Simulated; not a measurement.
Theory: DFT PBE, scalar-relativistic, plane waves, PAW. Settings: cutoff 420 eV, Γ-centred meshes spaced at most about 0.3 Å⁻¹, and about 0.25 Å⁻¹ or finer for metals (2π included), Gaussian smearing. Collinear spin in cells that started with moments and kept them past the coarse steps, no spin elsewhere.

Each of these unrelaxed guesses is relaxed in cell and atoms within its symmetry. A guess keeps its type if space group and coordination stay and the shape of the cell changes little (axis ratios within about 15 %, angles within 6°); the volume may change.

1. BeCdTeSe

```cif
data_structure
_symmetry_space_group_name_H-M 'P4/mmm'
_symmetry_Int_Tables_number 123
_cell_length_a 4.1182
_cell_length_b 4.1182
_cell_length_c 5.8106
_cell_angle_alpha 90.000
_cell_angle_beta 90.000
_cell_angle_gamma 90.000
_cell_volume 98.54
loop_
_atom_site_label
_atom_site_type_symbol
_atom_site_symmetry_multiplicity
_atom_site_Wyckoff_symbol
_atom_site_fract_x
_atom_site_fract_y
_atom_site_fract_z
_atom_site_occupancy
Be1 Be 1 c 0.50000 0.50000 0.00000 1
Cd1 Cd 1 d 0.50000 0.50000 0.50000 1
Te1 Te 1 a 0.00000 0.00000 0.00000 1
Se1 Se 1 b 0.00000 0.00000 0.50000 1
```

2. Bi4O

```cif
data_structure
_symmetry_space_group_name_H-M 'I-43m'
_symmetry_Int_Tables_number 217
_cell_length_a 6.9999
_cell_length_b 6.9999
_cell_length_c 6.9999
_cell_angle_alpha 90.000
_cell_angle_beta 90.000
_cell_angle_gamma 90.000
_cell_volume 342.99
loop_
_atom_site_label
_atom_site_type_symbol
_atom_site_symmetry_multiplicity
_atom_site_Wyckoff_symbol
_atom_site_fract_x
_atom_site_fract_y
_atom_site_fract_z
_atom_site_occupancy
Bi1 Bi 8 c 0.17200 0.17200 0.17200 1
O1 O 2 a 0.00000 0.00000 0.00000 1
```

3. Al3Ir2

```cif
data_structure
_symmetry_space_group_name_H-M 'Fmmm'
_symmetry_Int_Tables_number 69
_cell_length_a 6.6136
_cell_length_b 9.0027
_cell_length_c 11.4243
_cell_angle_alpha 90.000
_cell_angle_beta 90.000
_cell_angle_gamma 90.000
_cell_volume 680.20
loop_
_atom_site_label
_atom_site_type_symbol
_atom_site_symmetry_multiplicity
_atom_site_Wyckoff_symbol
_atom_site_fract_x
_atom_site_fract_y
_atom_site_fract_z
_atom_site_occupancy
Al1 Al 8 i 0.00000 0.00000 0.17255 1
Al2 Al 4 a 0.00000 0.00000 0.00000 1
Ir1 Ir 8 h 0.50000 0.68446 0.00000 1
```

4. CsCrI4 (collinear spin from parallel moments)

```cif
data_structure
_symmetry_space_group_name_H-M 'P4/mmm'
_symmetry_Int_Tables_number 123
_cell_length_a 5.6430
_cell_length_b 5.6430
_cell_length_c 9.5788
_cell_angle_alpha 90.000
_cell_angle_beta 90.000
_cell_angle_gamma 90.000
_cell_volume 305.02
loop_
_atom_site_label
_atom_site_type_symbol
_atom_site_symmetry_multiplicity
_atom_site_Wyckoff_symbol
_atom_site_fract_x
_atom_site_fract_y
_atom_site_fract_z
_atom_site_occupancy
Cs1 Cs 1 d 0.50000 0.50000 0.50000 1
Cr1 Cr 1 a 0.00000 0.00000 0.00000 1
I1 I 2 g 0.00000 0.00000 0.70247 1
I2 I 2 f 0.50000 0.00000 0.00000 1
```

Question: Which guesses survive the relaxation?

Answer: Guesses 1, 2 and 4 keep their type.

| guess | kept | start group | end group | V start (Å³/atom) | V end | b/a and c/a, end over start | nearest neighbours start | nearest neighbours end |
| --- | --- | --- | --- | --- | --- | --- | --- | --- |
| 1 | yes | P4/mmm | P4/mmm | 24.6 | 22.9 | 1.00, 1.12 | Be 6, Cd 6, Se 6, Te 6 | Be 6, Cd 6, Se 6, Te 6 |
| 2 | yes | I-43m | I-43m | 34.3 | 28.8 | 1.00, 1.00 | Bi 1, O 4 | Bi 1, O 4 |
| 3 | no | Fmmm | Fmmm | 34.0 | 20.3 | 1.35, 1.50 | Al 1/2, Ir 1 | Al 4/6, Ir 8 |
| 4 | yes | P4/mmm | P4/mmm | 50.8 | 46.9 | 1.00, 0.98 | Cr 6, Cs 8, I 1/2 | Cr 6, Cs 8, I 1/2 |

Neighbours count within 15 % of an atom's shortest distance; end groups are read at 0.02 Å (0.05 Å in metals).

Spin–orbit coupling, which can matter for Bi, I, Ir and Te, is left out. No Hubbard U is applied to the 3d shell of Cr. Another magnetic order may lie lower. Cells relaxed within their symmetry can be saddle points.

In counts of neighbours, a slash parts the counts of unlike sites.

Timing: 4 of the runs behind this (PBE cell relaxation; inputs of 4 to 6 atoms) needed 1.7 to 8.5 min of wall time each, on one thread of Intel Xeon at 2.5 GHz (Skylake/Cascade Lake). Launch command: `dft run input.yaml --threads 1 --pin off --max-ram 2560MiB --backend cpu --events-out ev --progress --plain --runs-dir out`. The hosts were shared, and the program was a development build.
